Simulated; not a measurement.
An input for a plane-wave PAW code:

```yaml
crystal:
  lattice:
    - [4.4149050757, 0.0, 0.0]
    - [-2.2074525378, 3.8234199509, 4.2170468042]
    - [0.0, 0.0, 8.4340936084]
  atoms:
    - { symbol: Eu, position: [1.0, 1.0, 0.0], spin: 7.0 }
    - { symbol: Ge, position: [0.3333333333, 0.6666666667, 0.9166666667] }
    - { symbol: Ge, position: [0.6666666667, 0.3333333333, 0.0833333333] }
    - { symbol: Eu, position: [1.0, 1.0, 0.5], spin: -7.0 }
    - { symbol: Ge, position: [0.3333333333, 0.6666666667, 0.4166666667] }
    - { symbol: Ge, position: [0.6666666667, 0.3333333333, 0.5833333333] }
basis:
  ecutwfc: 420
  ecutrho_ratio: 4
kpoints:
  mp_grid: { grid: [10, 10, 10] }
hamiltonian:
  xc: pbe
scf:
  occupations: { method: gaussian, width: 0.05 }
output:
  forces: true
  stress: true
  eigenvalues: true
  populations: true
magnetization:
  spin_polarized: true
```

Launched as:
```sh
dft run input.yaml --threads 2 --pin off --max-ram 2662MiB --backend cpu --events-out ev --progress --plain --runs-dir out
```

The structure was built from a prototype; whether the compound forms in it isn't claimed.

Question: Before reading the output: what should come out?

Answer: Pressure 0.3 GPa, gap on the mesh zero (metallic), site spin moments Eu 6.74, -6.74 μB, largest force component 0.028 eV/Å (PBE, scalar-relativistic).

What the program printed, in part:

```
Eu: projections on atomic orbitals take those of the free atom [Kr 4d10] 4f7 5s2 5p6 5d0 6s2, of charge +0.00 (hamiltonian.pseudopotentials.projection_atoms); the dataset's partial waves leave at most 1.0e-3 of an orbital's norm unspanned inside its sphere
Pseudopotentials: kind: paw
Pseudopotential: Eu, paw, valence charge 17, recommended cutoff 420 eV (normal), Eu.paw
Pseudopotential: Ge, paw, valence charge 14, recommended cutoff 420 eV (normal), Ge.paw
Crystal: 6 atoms, lattice volume = 142.368 Å³
Basis set: ecut = 420 eV, 2777 PW (Γ), exchange–correlation on 60×90×120 points (8 copies of the dense FFT grid, shifted against one another)
Bands: 63, of which v1, the nominal top of the filled ones, is band 45 counted from 1 (44 counted from 0)
Symmetry: 8 space group operations
Space group: Immm (ITA 71), of the structure as read, at distance tolerance 5.2e-5 Å
Magnetic group: BNS 71.538 (UNI 636), of the structure as read, at distance tolerance 5.2e-5 Å
k-points: 171 of 1000
Initial density: superposition of atomic densities (chi_scale 0.1, normalization cell)
Starting moments: Σ|m| = 14 μB on 2 of 6 sites
Starting magnetic order: antiferromagnet; a translation exchanges its spin sublattices: spin-degenerate at every k-point
Initial wavefunctions: pseudopotential atomic-orbital guess
Functional: x = pbe(κ = 0.804, μ = 0.21951), c = pbe(β = 0.06672)
iter 1 solved again at ethr=5.48e-4 eV; its pass at ethr=3.10e-3 eV (dr2=4.93e-1 eV) is discarded
```

SCF trace (energy estimate counted from the last row):
| iteration | ΔE (eV) | density residual (eV) | M (μB) |
| --- | --- | --- | --- |
| 1 | 1.429 | 4.96e-1 | 0.000 |
| 2 | 1.015 | 2.76e-1 | 0.000 |
| 3 | 0.387 | 1.27e-1 | 0.000 |
| 4 | 0.095 | 7.63e-2 | 0.000 |
| 5 | -3.3e-03 | 1.41e-2 | 0.000 |
| 6 | -1.6e-03 | 2.55e-3 | 0.000 |
| 7 | -1.1e-03 | 2.72e-4 | 0.000 |
| 8 | -1.1e-03 | 3.03e-5 | 0.000 |
| 9 | 5.0e-06 | 4.46e-6 | 0.000 |
| 10 | 0.000 | 1.20e-7 | 0.000 |
| 11 | 0.000 | 2.34e-8 | 0.000 |
| 12 | 0.000 | 7.64e-9 | 0.000 |
| 13 | 0.000 | 1.86e-9 | 0.000 |

```
SCF 1 converged in 13 iterations: F = -34716.035477 eV  dr2 = 1.86e-9
SCF converged after 13 iterations
Magnetization: 0.0000 μB (45.0000 up, 45.0000 down)
Absolute magnetization: 13.9428 μB (∫|ρ↑−ρ↓|, with the PAW one-centre terms)
Per-site moments (μB) at R_I (Å): [(6.73987, 1.36456), (0.00000, 1.05144), (0.00000, 1.05144), (-6.73987, 1.36456), (0.00000, 1.05144), (0.00000, 1.05144)]
Free energy (F): -34716.035477 eV
E sigma→0 (E₀):  -34716.033193 eV
Entropy (-TS):   -0.004569 eV (-0.761 meV/atom)
Fermi energy:    11.177025 eV
--- Forces (eV/Å), atoms counted from 1 ---
  atom   1  Eu     0.00000000     0.00000000     0.00000000
  atom   2  Ge     0.00000000     0.02779959     0.00000000
  atom   3  Ge     0.00000000    -0.02779959     0.00000000
  atom   4  Eu     0.00000000     0.00000000     0.00000000
  atom   5  Ge     0.00000000     0.02779959     0.00000000
  atom   6  Ge     0.00000000    -0.02779959     0.00000000
--- Stress (GPa, compression-positive) ---
        0.334051       0.000000       0.000000
        0.000000       0.256170       0.000000
        0.000000       0.000000       0.232662
  P = ⅓ Tr σ = 0.2743 GPa (2.743 kbar)
--- Löwdin populations: 6 sites ---
  site symbol       q [e]    m [muB]
     0     Eu     16.8699     6.9268
     1     Ge     14.0359     0.0000
     2     Ge     14.0359     0.0000
     3     Eu     16.8699    -6.9268
     4     Ge     14.0359     0.0000
     5     Ge     14.0359     0.0000
```

Run time: 2.1 min on 2 threads of Arm Neoverse V2, on a shared host, peak memory 1.8 GiB.

Without a U the 4f levels of Eu lie too near the Fermi level, so their share of the states there, and what hangs on it, is overstated. Scalar-relativistic only: spin–orbit splittings of the heavy atoms' levels are missing. Site moments are of spin, integrated over atomic spheres.
